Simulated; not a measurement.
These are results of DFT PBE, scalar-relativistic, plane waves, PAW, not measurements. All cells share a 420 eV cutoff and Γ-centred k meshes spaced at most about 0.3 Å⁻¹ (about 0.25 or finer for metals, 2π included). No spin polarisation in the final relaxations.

Temperature and zero-point effects are left out. All come from trial cells, and lower structures may exist.

Question: Order these relaxed structures of Be₂Se₃ by energy, lowest first, with the energy over the lowest of them.
A.

Space group I4/mmm (No. 139). a = 4.242 Å, b = 4.242 Å, c = 12.953 Å, α = 90.00°, β = 90.00°, γ = 90.00°
| atom | site | symmetry | x | y | z |
| --- | --- | --- | --- | --- | --- |
| Be | 4e | 4mm | 0.0000 | 0.0000 | 0.1599 |
| Se | 4d | -4m2 | 0.0000 | 0.5000 | 0.2500 |
| Se | 2a | 4/mmm | 0.0000 | 0.0000 | 0.0000 |

B.

Space group P-4m2 (No. 115). a = 3.293 Å, b = 3.293 Å, c = 8.011 Å, α = 90.00°, β = 90.00°, γ = 90.00°
```tsv
atom	site	symmetry	x	y	z
Be	2g	2mm.	0.5000	0.0000	0.2138
Se	1a	-4m2	0.0000	0.0000	0.0000
Se	2g	2mm.	0.5000	0.0000	0.6726
```

C.

Space group P-62m (No. 189). a = 6.470 Å, b = 6.470 Å, c = 2.937 Å, α = 90.00°, β = 90.00°, γ = 120.00°
```csv
atom,site,symmetry,x,y,z
Be,2c,-6..,0.3333,0.6667,0.0000
Se,3f,m2m,0.3298,0.3298,0.0000
```

D.

Space group C2/m (No. 12). a = 5.553 Å, b = 7.324 Å, c = 5.630 Å, α = 90.00°, β = 100.25°, γ = 90.00°
| atom | site | symmetry | x | y | z |
| --- | --- | --- | --- | --- | --- |
| Be | 4i | m | 0.2050 | 0.0000 | 0.1988 |
| Se | 4i | m | 0.8183 | 0.0000 | 0.1837 |
| Se | 2d | 2/m | 0.5000 | 0.0000 | 0.5000 |

Answer: C (0 meV/atom), D (118 meV/atom), A (199 meV/atom), B (322 meV/atom). Forms: C P-62m; D C2/m; A I4/mmm; B P-4m2. Counting Se atoms around Be (those within 1.25 times the shortest such distance or 1.15 times the sum of covalent radii, 1.27 where that leaves under three; a plus sign parts nearer from farther groups): C has Be 3; D has Be 3; A has Be 1+4; B has Be 6.

No dispersion correction is applied, so the spacing and binding between layers, chains or molecules are poorly described (C2/m, P-4m2), and this can change margins and order among such cells. A magnetic state wasn't ruled out in cells without spin, among them I4/mmm, P-4m2. Cells relaxed within their symmetry can be saddle points. Some candidate types were left out of the draw beforehand, so a known form may be missing.

Timing: 4 of the runs behind this (PBE cell relaxation; inputs of 5 atoms) took 2.2 to 13 min of wall time each, on one thread of AMD EPYC (Zen 3). Launch command: `dft run input.yaml --threads 1 --pin off --max-ram 2560MiB --backend cpu --events-out ev --progress --plain --runs-dir out`. The hosts were shared, and the program was a development build.
